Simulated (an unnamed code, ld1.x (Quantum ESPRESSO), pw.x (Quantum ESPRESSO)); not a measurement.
holmium (Ho): does the ultrasoft potential hold in the solid?

holmium, ultrasoft, made with ld1.x (Quantum ESPRESSO) 7.5 (PBEsol, scalar-relativistic). Core [Kr] 4d10, reference 4f11 5s2 5p6 5d0.5 6s1.5 6p0. Waves: 5s (bound): rcut 1.65, rcutus 2.00 bohr; 6s (bound): rcut 1.65, rcutus 2.00 bohr; 5p (bound): rcut 2.55, rcutus 2.80 bohr; 6p (bound, empty): rcut 2.55, rcutus 2.80 bohr; 5d (bound): rcut 2.50, rcutus 2.95 bohr; 5d channel at 2.1 Ry: rcut 2.50, rcutus 2.95 bohr; 4f (bound): rcut 1.15, rcutus 1.45 bohr; 4f channel at 3.8 Ry: rcut 1.15, rcutus 1.45 bohr. Local part: all-electron potential smoothed inside 1.40 bohr (lloc = -1). Core correction: none. Augmentation charge: PSQ, radius 0.90 bohr.

Atomic tests: ghost test: ghost state, extra bound levels that the all-electron valence spectrum of the same l lacks: s at -3.7 eV (p not tested); a true bound ghost makes a file unfit for plane-wave use (spherical-Bessel basis up to 400 Ry, 20 bohr box); configuration tests: the test run stopped at the reference configuration (negative rho); lowest eigenvalue of the overlap operator: -0.64 (p channel); it is negative, so in a basis up to 400 Ry S is not positive definite.

Crystal test: sc Ho in pw.x 7.5, no spin, 10³ k-points, Fermi–Dirac smearing 0.01 Ry, cutoffs 170/900 Ry. The lattice is a test structure that the element need not adopt, and mesh and smearing are coarse. Spin polarisation and strong correlation are left out, which matters for this element.

pw.x input:

```
&control
  calculation='scf', prefix='x', pseudo_dir='./', outdir='./tmp', tstress=.true., disk_io='none'
/
&system
  ibrav=0, nat=1, ntyp=1, ecutwfc=170, ecutrho=900, nbnd=19,
  occupations='smearing', smearing='fd', degauss=0.01
/
&electrons
  conv_thr=1e-09, mixing_beta=0.4, electron_maxstep=70
/
ATOMIC_SPECIES
Ho 1.0 Ho.UPF
CELL_PARAMETERS angstrom
  3.15406379 0.00000000 0.00000000
  0.00000000 3.15406379 0.00000000
  0.00000000 0.00000000 3.15406379
ATOMIC_POSITIONS crystal
Ho 0.0000 0.0000 0.0000
K_POINTS automatic
10 10 10 0 0 0
```

```bash
pw.x < Ho.scf.in > Ho.scf.out
```

Task: How does the run end?

Result: Failed (cdiaghg: S matrix not positive definite). The atomic test gives a lowest overlap eigenvalue of -0.64 in the p channel. Note: ghost state, extra bound levels that the all-electron valence spectrum of the same l lacks: s at -3.7 eV (p not tested). A true bound ghost makes a file unfit for plane-wave use. Its overlap operator is not positive definite. Atomic configuration tests: the test run stopped at the reference configuration (negative rho). The logarithmic derivative shows an extra or strongly shifted pseudo pole above the reference energy (p near 1.55 Ry). The log shows:

```
Message from routine setup:
     using ibrav=0 with symmetry is DISCOURAGED, use correct ibrav instead
     lattice parameter (alat)  =       5.9603  a.u.
     unit-cell volume          =     211.7425 (a.u.)^3
     number of electrons       =        21.00
     number of Kohn-Sham states=           19
     kinetic-energy cutoff     =     170.0000  Ry
     charge density cutoff     =     900.0000  Ry
     scf convergence threshold =      1.0E-09
     Exchange-correlation= PBESOL
     number of k points=    56  Fermi-Dirac smearing, width (Ry)=  0.0100
     iteration #  1     ecut=   170.00 Ry     beta= 0.40
     Error in routine cdiaghg (75):
     S matrix not positive definite
```
